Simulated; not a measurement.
All numbers below come from an electronic-structure code, DFT PBE, scalar-relativistic, plane waves, PAW. All cells share a 420 eV cutoff and Γ-centred k meshes spaced at most about 0.3 Å⁻¹ (about 0.25 or finer for metals, 2π included). No spin polarisation.

Each guess is relaxed in cell and atoms at zero pressure, on a coarse mesh first where it starts far from rest and then on a converged one. The steps can't lower the symmetry of the start, but it can rise. Energies are static (0 K, no zero-point motion).

Two unrelaxed guesses for Al5H:

Guess 1.

```
CELL_PARAMETERS angstrom
0.00000 3.44793 3.44793
3.44793 0.00000 3.44793
3.44793 3.44793 0.00000
ATOMIC_POSITIONS crystal
Al 0.90816 0.90816 0.90816
Al 0.90816 0.90816 0.27553
Al 0.90816 0.27553 0.90816
Al 0.27553 0.90816 0.90816
Al 0.50000 0.50000 0.50000
H 0.75000 0.75000 0.75000
```

Guess 2.

```
CELL_PARAMETERS angstrom
3.53150 0.00000 0.00000
0.00000 3.53150 0.00000
0.00000 0.00000 7.17935
ATOMIC_POSITIONS crystal
Al 0.50000 0.00000 0.79670
Al 0.00000 0.50000 0.79670
Al 0.00000 0.00000 0.31976
Al 0.50000 0.00000 0.10476
Al 0.00000 0.50000 0.10476
H 0.50000 0.50000 0.16030
```

Problem. Which guess leads to the lower structure, and by how much?

Solution. Guess 2 ends lower, by 282 meV/atom. Guess 1: F-43m at 13.7 Å³/atom → F-43m at 19.6 Å³/atom; Guess 2: P4mm at 14.9 Å³/atom → P4mm at 17.1 Å³/atom. Counting Al atoms around H (those within 1.25 times the shortest such distance or 1.15 times the sum of covalent radii, 1.27 where that leaves under three), the end of guess 1 and the end of guess 2 both have H 4. End of guess 1. Conventional cell: a = 7.772 Å. Al on a site of symmetry 3m is surrounded by 1 H at 1.76 Å, 3 Al at 2.63 Å, 3 Al at 2.87 Å and 3 Al at 3.24 Å; around Al on a site of symmetry -43m lie 12 Al at 3.24 Å and 4 H at 3.37 Å; H is surrounded by 4 Al at 1.76 Å and 4 Al at 3.37 Å. End of guess 2. Conventional cell: a = 4.101 Å, c = 6.105 Å. Around Al on a site of symmetry 2mm lie 3 Al at 2.66–2.67 Å and 4 Al at 2.90 Å; Al on a site of symmetry 4mm is surrounded by 8 Al at 2.67–2.69 Å; H has 4 Al at 2.05 Å; 1 more site not described.

Ends held by symmetry can be saddle points. Neither end is the lowest form computed: that has space group P-6m2 (No. 187) and lies 92 meV/atom below the better end. Even the lowest of the cells shown lies +0.26 eV/atom against the elements. With hydrogen, zero-point motion can shift such differences by 10 meV/atom or more. Some candidate types were left out of the draw beforehand, so a known form may be missing.
